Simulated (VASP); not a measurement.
# GeSe in VASP: one cell, several levels of theory

What does VASP give for rocksalt GeSe, under +3.0 % strain along z alone, the cell held fixed? Runs: PBE, r2SCAN. This is a trial cell built on a prototype, not taken from a measured structure, and it needn't be the compound's ground state.

The runs shown are made with VASP 6.6.1. PAW datasets, plane waves. (Calculated; spin-unpolarised; the phase may be known or hypothetical.)

## Step 1: The structure to begin with

The cell comes from an earlier relaxation with r2SCAN in another program, then strained, with the atoms relaxed again.

It is tetragonal, I4/mmm (No. 139); conventional cell a = 3.975 Å, c = 5.790 Å, 22.88 Å³ an atom. Near Ge stand 6 Se at 2.81–2.90 Å; near Se stand 6 Ge at 2.81–2.90 Å.

Coordinates:

```cif
data_structure
_symmetry_space_group_name_H-M 'P 1'
_symmetry_Int_Tables_number 1
_cell_length_a 4.0353
_cell_length_b 4.0353
_cell_length_c 3.9752
_cell_angle_alpha 60.491
_cell_angle_beta 60.491
_cell_angle_gamma 59.018
_cell_volume 45.75
loop_
_atom_site_label
_atom_site_type_symbol
_atom_site_fract_x
_atom_site_fract_y
_atom_site_fract_z
_atom_site_occupancy
Ge1 Ge 0.00000 0.00000 0.00000 1
Se1 Se 0.50000 0.50000 0.50000 1
```

## Step 2: PBE

File INCAR:

```
ENCUT = 520.000000
SIGMA = 0.020000
EDIFF = 1.00e-07
GGA = PE
PREC = Accurate
IBRION = -1
ISIF = 2
ISMEAR = -1
NBANDS = 17
NELM = 120
NSW = 0
LASPH = .TRUE.
LCHARG = .FALSE.
LWAVE = .FALSE.
LREAL = .FALSE.
```

File KPOINTS:

```
KPOINTS created by Atomic Simulation Environment
0
Gamma
8 8 8
0 0 0
```

File KPOINTS_OPT:

```
special points
8
Reciprocal
0.0000000000 0.0000000000 0.0000000000 1
0.5000000000 0.0000000000 0.5000000000 1
0.6250000000 0.2500000000 0.6250000000 1
0.3750000000 0.3750000000 0.7500000000 1
0.5000000000 0.5000000000 0.5000000000 1
0.5000000000 0.2500000000 0.7500000000 1
-0.0126950000 -0.0123700000 0.4883630000 1
-0.0084640000 0.0061850000 0.4986980000 1
```

File POSCAR:

```
Ge Se
 1.0000000000000000
     0.0000000000000000    2.8108905653999998    2.8952172824000000
     2.8108905653999998    0.0000000000000000    2.8952172824000000
     2.8108905653999998    2.8108905653999998    0.0000000000000000
 Ge  Se
   1   1
Cartesian
  0.0000000000000000  0.0000000000000000  0.0000000000000000
  2.8108905653999998  2.8108905653999998  2.8952172824000004
```

Potentials: the recommended PBE PAW datasets, 20 valence electrons in the neutral cell.

The run is started by

```bash
> mpirun -np 1 vasp_std
```

Printed to the terminal (iteration lines stand in OSZICAR):

```text
POSCAR found type information on POSCAR GeSe
 POSCAR found :  2 types and       2 ions
 LDA part: xc-table for (Slater+PW92), standard interpolation
 POSCAR, INCAR and KPOINTS ok, starting setup
 FFT: planning ... GRIDC
 FFT: planning ... GRID_SOFT
 FFT: planning ... GRID
 WAVECAR not read
 entering main loop
 Start KPOINTS_OPT (optional k-point list driver)
k-point batch [1-8\8]
```

OSZICAR:

```text
N       E                     dE             d eps       ncg     rms          rms(c)
DAV:   1     0.116134592707E+03    0.11613E+03   -0.10049E+04  2165   0.239E+03
DAV:   2     0.576539544511E+01   -0.11037E+03   -0.10610E+03  2174   0.438E+02
DAV:   3    -0.819353206380E+01   -0.13959E+02   -0.13860E+02  2410   0.101E+02
DAV:   4    -0.853553002176E+01   -0.34200E+00   -0.34175E+00  2497   0.159E+01
DAV:   5    -0.853994791364E+01   -0.44179E-02   -0.44176E-02  2493   0.212E+00    0.295E+00
DAV:   6    -0.843219640149E+01    0.10775E+00   -0.29181E-01  2927   0.337E+00    0.179E+00
DAV:   7    -0.843369067774E+01   -0.14943E-02   -0.46221E-02  2314   0.106E+00    0.888E-01
DAV:   8    -0.843571761766E+01   -0.20269E-02   -0.59607E-03  2646   0.889E-01    0.107E-01
DAV:   9    -0.843560809518E+01    0.10952E-03   -0.85492E-04  2850   0.350E-01    0.392E-02
DAV:  10    -0.843565045959E+01   -0.42364E-04   -0.10295E-04  2421   0.733E-02    0.128E-02
DAV:  11    -0.843565246815E+01   -0.20086E-05   -0.20224E-05  2825   0.623E-02    0.247E-03
DAV:  12    -0.843565259827E+01   -0.13013E-06   -0.15552E-06  2653   0.140E-02    0.157E-03
DAV:  13    -0.843565240012E+01    0.19815E-06   -0.11327E-07  2034   0.490E-03    0.541E-04
DAV:  14    -0.843565234588E+01    0.54239E-07   -0.27078E-08  1256   0.110E-03
   1 F= -.84356523E+01 E0= -.84355269E+01  d E =-.250804E-03
       N       E                     dE             ncg
DAV:   1     0.133372474191E+04   -0.53871E+04      295
DAV:   2     0.394000384252E+03   -0.93972E+03      297
DAV:   3     0.274893337554E+03   -0.11911E+03      318
DAV:   4     0.271785384940E+03   -0.31080E+01      348
DAV:   5     0.271744524039E+03   -0.40861E-01      352
DAV:   6     0.271743561666E+03   -0.96237E-03      356
DAV:   7     0.271743529696E+03   -0.31969E-04      350
DAV:   8     0.271743528394E+03   -0.13026E-05      355
DAV:   9     0.271743528344E+03   -0.49475E-07      278
```

The lines after F= are the extra pass for the points of KPOINTS_OPT, at fixed density; their E is not a total energy.

OUTCAR, selected sections:

```text
k-points           NKPTS =     59   k-points in BZ     NKDIM =     59   number of bands    NBANDS=     17

   NELECT =      20.0000    total number of electrons

   dimension x,y,z NGX =    30 NGY =   30 NGZ =   30
   dimension x,y,z NGXF=    60 NGYF=   60 NGZF=   60

  energy-cutoff  :      520.00
  volume of cell :       45.75
      direct lattice vectors                 reciprocal lattice vectors
     0.000000000  2.810890565  2.895217282    -0.177879568  0.177879568  0.172698610
     2.810890565  0.000000000  2.895217282     0.177879568 -0.177879568  0.172698610
     2.810890565  2.810890565  0.000000000     0.177879568  0.177879568 -0.172698610

 k-points in reciprocal lattice and weights: KPOINTS created by Atomic Simulation Env
   0.00000000  0.00000000  0.00000000       0.002
   0.12500000  0.00000000  0.00000000       0.016
   0.25000000  0.00000000  0.00000000       0.016
   0.37500000  0.00000000  0.00000000       0.016
   0.50000000  0.00000000  0.00000000       0.008
   0.12500000  0.12500000  0.00000000       0.004
   0.25000000  0.12500000  0.00000000       0.016
   0.37500000  0.12500000  0.00000000       0.016
[... 51 more k-points ...]

 E-fermi :   4.9534

 k-point     1 :       0.0000    0.0000    0.0000
  band No.  band energies     occupation
      1     -20.2650      2.00000
      2     -20.2598      2.00000
      3     -20.2598      2.00000
      4     -20.2532      2.00000
      5     -20.2511      2.00000
      6      -9.7670      2.00000
      7      -0.7215      2.00000
      8       2.5500      2.00000
      9       2.5500      2.00000
     10       2.8956      2.00000
     11       8.3688      0.00000
     12       9.1376      0.00000
     13       9.1376      0.00000
     14      10.7808      0.00000
     15      11.0444      0.00000
     16      11.0444      0.00000
     17      12.9016      0.00000

 k-point     2 :       0.1250    0.0000    0.0000
  band No.  band energies     occupation
      1     -20.2651      2.00000
      2     -20.2596      2.00000
      3     -20.2594      2.00000
      4     -20.2534      2.00000
      5     -20.2506      2.00000
      6      -9.6202      2.00000
      7      -1.3897      2.00000
      8       2.5793      2.00000
      9       2.7395      2.00000
     10       3.1242      2.00000
     11       7.6858      0.00000
     12       8.3405      0.00000
     13       8.3758      0.00000
     14      10.9425      0.00000
     15      11.3069      0.00000
     16      11.4293      0.00000
     17      13.9494      0.00000

 k-point     3 :       0.2500    0.0000    0.0000
  band No.  band energies     occupation
      1     -20.2656      2.00000
      2     -20.2591      2.00000
      3     -20.2587      2.00000
      4     -20.2538      2.00000
      5     -20.2495      2.00000
      6      -9.2109      2.00000
      7      -2.6985      2.00000
      8       2.6806      2.00000
      9       2.7823      2.00000
     10       3.7625      2.00000
     11       6.5465      0.00000
     12       7.0443      0.00000
     13       7.0952      0.00000
     14      11.4549      0.00000
     15      12.4578      0.00000
     16      12.5089      0.00000
     17      16.1529      0.00000

 k-point     4 :       0.3750    0.0000    0.0000
  band No.  band energies     occupation
      1     -20.2662      2.00000
      2     -20.2586      2.00000
      3     -20.2586      2.00000
      4     -20.2536      2.00000
      5     -20.2482      2.00000
      6      -8.6736      2.00000
      7      -3.9133      2.00000
      8       2.8325      2.00000
      9       2.8460      2.00000
     10       4.3409      2.00000
     11       5.6381      0.00000
     12       6.0107      0.00000
     13       6.0328      0.00000
     14      12.7712      0.00000
     15      14.2035      0.00000
     16      14.2648      0.00000
     17      16.9961      0.00000

 k-point     5 :       0.5000    0.0000    0.0000
  band No.  band energies     occupation
      1     -20.2665      2.00000
      2     -20.2587      2.00000
      3     -20.2584      2.00000
      4     -20.2533      2.00000
      5     -20.2476      2.00000
      6      -8.3796      2.00000
      7      -4.4515      2.00000
      8       2.8701      2.00000
      9       2.9465      2.00000
     10       4.9168      1.72403
     11       4.9901      0.27597
     12       5.5362      0.00000
     13       5.6350      0.00000
     14      14.1969      0.00000
     15      15.5704      0.00000
     16      16.1606      0.00000
     17      16.3827      0.00000

 k-point     6 :       0.1250    0.1250    0.0000
  band No.  band energies     occupation
      1     -20.2659      2.00000
      2     -20.2590      2.00000
      3     -20.2590      2.00000
      4     -20.2528      2.00000
      5     -20.2514      2.00000
      6      -9.5848      2.00000
      7      -1.3521      2.00000
      8       2.2496      2.00000
      9       2.2496      2.00000
     10       3.7576      2.00000
     11       6.4374      0.00000
     12       9.1951      0.00000
     13       9.1951      0.00000
     14       9.9992      0.00000
     15      12.0085      0.00000
     16      12.0085      0.00000
     17      13.6921      0.00000

 k-point     7 :       0.2500    0.1250    0.0000
  band No.  band energies     occupation
      1     -20.2668      2.00000
      2     -20.2582      2.00000
      3     -20.2582      2.00000
      4     -20.2527      2.00000
      5     -20.2511      2.00000
      6      -9.2770      2.00000
      7      -2.2250      2.00000
      8       2.0749      2.00000
      9       2.2030      2.00000
     10       3.7479      2.00000
     11       5.9296      0.00000
     12       8.5675      0.00000
     13       8.6008      0.00000
     14      10.0415      0.00000
     15      12.9030      0.00000
     16      13.1259      0.00000
     17      15.0712      0.00000

 k-point     8 :       0.3750    0.1250    0.0000
  band No.  band energies     occupation
      1     -20.2674      2.00000
      2     -20.2577      2.00000
      3     -20.2577      2.00000
      4     -20.2528      2.00000
      5     -20.2499      2.00000
      6      -8.7838      2.00000
      7      -3.3992      2.00000
      8       2.1315      2.00000
      9       2.1507      2.00000
     10       3.3597      2.00000
     11       6.1393      0.00000
     12       7.4206      0.00000
     13       7.6812      0.00000
     14      11.0059      0.00000
     15      14.2152      0.00000
     16      14.7838      0.00000
     17      17.0075      0.00000

 k-point     9 :       0.5000    0.1250    0.0000
  band No.  band energies     occupation
      1     -20.2673      2.00000
      2     -20.2579      2.00000
      3     -20.2578      2.00000
      4     -20.2531      2.00000
      5     -20.2485      2.00000
      6      -8.3639      2.00000
      7      -4.2213      2.00000
      8       1.7718      2.00000
      9       2.4305      2.00000
     10       3.6000      2.00000
     11       6.1440      0.00000
     12       6.4388      0.00000
     13       7.2275      0.00000
     14      12.7737      0.00000
     15      15.0626      0.00000
     16      16.2066      0.00000
     17      16.2864      0.00000

 k-point    10 :      -0.3750    0.1250    0.0000
  band No.  band energies     occupation
      1     -20.2665      2.00000
      2     -20.2584      2.00000
      3     -20.2580      2.00000
      4     -20.2540      2.00000
      5     -20.2477      2.00000
      6      -8.4331      2.00000
      7      -4.1438      2.00000
      8       1.5270      2.00000
      9       2.8641      2.00000
     10       4.2562      2.00000
     11       5.6522      0.00000
     12       5.8654      0.00000
     13       7.5862      0.00000
     14      12.9023      0.00000
     15      14.1673      0.00000
     16      15.2922      0.00000
     17      17.0158      0.00000

 k-point    11 :      -0.2500    0.1250    0.0000
  band No.  band energies     occupation
      1     -20.2655      2.00000
      2     -20.2593      2.00000
      3     -20.2581      2.00000
      4     -20.2548      2.00000
      5     -20.2481      2.00000
      6      -8.9100      2.00000
      7      -3.2755      2.00000
      8       1.6445      2.00000
      9       3.1023      2.00000
     10       4.5635      2.00000
     11       5.7068      0.00000
     12       6.0054      0.00000
     13       8.1724      0.00000
     14      11.5603      0.00000
     15      12.5370      0.00000
     16      14.7512      0.00000
     17      15.0126      0.00000

[... the tables of k-points 12 to 59 left out ...]

  Total        0.2825904      0.2825904     -0.8282605      0.0000000     -0.0000000      0.0000000
  in kB        9.8962119      9.8962119    -29.0053772      0.0000000     -0.0000000      0.0000000
  external PRESSURE =      -3.0709845 kB  Pullay stress =       0.0000000 kB

 POSITION                                       TOTAL-FORCE (eV/Angst)
 -----------------------------------------------------------------------------------
      0.00000      0.00000      0.00000         0.000000     -0.000000     -0.000000
      2.81089      2.81089      2.89522        -0.000000      0.000000      0.000000
 -----------------------------------------------------------------------------------
    total drift:                               -0.000000      0.000000      0.000000

  FREE ENERGIE OF THE ION-ELECTRON SYSTEM (eV)
  ---------------------------------------------------
  free  energy   TOTEN  =        -8.4356523459 eV

  energy  without entropy=       -8.4354015421  energy(sigma->0) =       -8.43552694
```

Run time: 49 s. Hardware: 1 MPI rank of Intel Xeon Platinum 8488C, shared host; peak memory 0.22 GiB.

The levels at the points of KPOINTS_OPT are read from vasprun.xml.

Levels at the named points, in eV from the top of band v (v: the last filled band by count, c: the next):

```csv
point,v−1,v,c,c+1
Γ,-2.39,-2.04,3.43,4.20
X,-4.27,-3.89,2.89,4.96
U,-3.56,-3.07,3.16,3.71
K,-3.46,-2.88,3.41,3.53
L,-1.99,-0.02,0.05,0.60
W,-5.24,-0.90,1.14,5.12
```

At the PBE level the bands overlap by 0.01 eV: a metal or semimetal. Pressure: -0.31 GPa; the forces vanish within 0.01 eV/Å.

(Continued in part 2 of 2.)
